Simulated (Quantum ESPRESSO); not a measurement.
Crystal: CuO.

```xyz
4
Lattice="3.1755 0.0000 0.0000 0.0000 3.1755 0.0000 0.0000 0.0000 4.6495" Properties=species:S:1:pos:R:3 pbc="T T T"
Cu    0.0000    0.0000    0.0000
Cu    1.5877    1.5877    0.0000
O     1.5877    0.0000    1.2414
O     0.0000    1.5877    3.4081
```

The cell was built by a generator and needn't be a form met in nature.

Base run:

* Program: Quantum ESPRESSO 7.5
* Functional: PBE
* Potentials or basis: SSSP 1.3 efficiency PBE
* Cutoff: 748 eV
* Density cutoff: 5987 eV
* k mesh: 8 × 8 × 6
* Occupations: fermi-dirac, width 0.05 eV
* Spin: no spin polarisation

Its results: band gap on the k mesh none (metal or under the smearing width); pressure 16.8 GPa; largest force 0.884 eV/Å.

After a change of settings the same cell gave: band gap on the k mesh none (metal or under the smearing width); pressure 10.5 GPa; largest force 1.241 eV/Å. Which change was it?
A. potentials or basis from SSSP 1.3 efficiency PBE to unnamed-code NC SR PBE; cutoff from 748 eV to 1252 eV; density cutoff from 5987 eV to 5007 eV; valence electrons from 34 to 50
B. functional from PBE to PBEsol; potentials or basis from SSSP 1.3 efficiency PBE to GBRV 1.5 PBEsol; cutoff from 748 eV to 762 eV; density cutoff from 5987 eV to 6095 eV; valence electrons from 34 to 50
C. functional from PBE to LDA; potentials or basis from SSSP 1.3 efficiency PBE to GBRV 1.5 LDA; cutoff from 748 eV to 762 eV; density cutoff from 5987 eV to 6095 eV; valence electrons from 34 to 50

B.

Caveats: the run has no spin polarisation; semilocal functionals often make such compounds metallic where correlation or magnetic order opens a gap, which also shifts bond lengths; so large a pressure means that the cell lies far from this level's equilibrium, or that cutoff or potentials fall short (some runs); some levels on the path didn't converge (some runs); forces of over 1 eV/Å show positions far from the minimum, so gaps and moduli don't describe the material at rest (some runs).

Not every run made on this cell is shown here.

Wall time of the runs with 4 atoms in the input: PBE single point, 51 s; PBEsol band structure, 3.2 min; LDA band structure, 3.3 min; PBE band structure, 5.3 min. They ran on one thread of Arm Neoverse V1 or Arm Neoverse V2. Each time covers all that its run computed. The hosts were shared with other jobs.
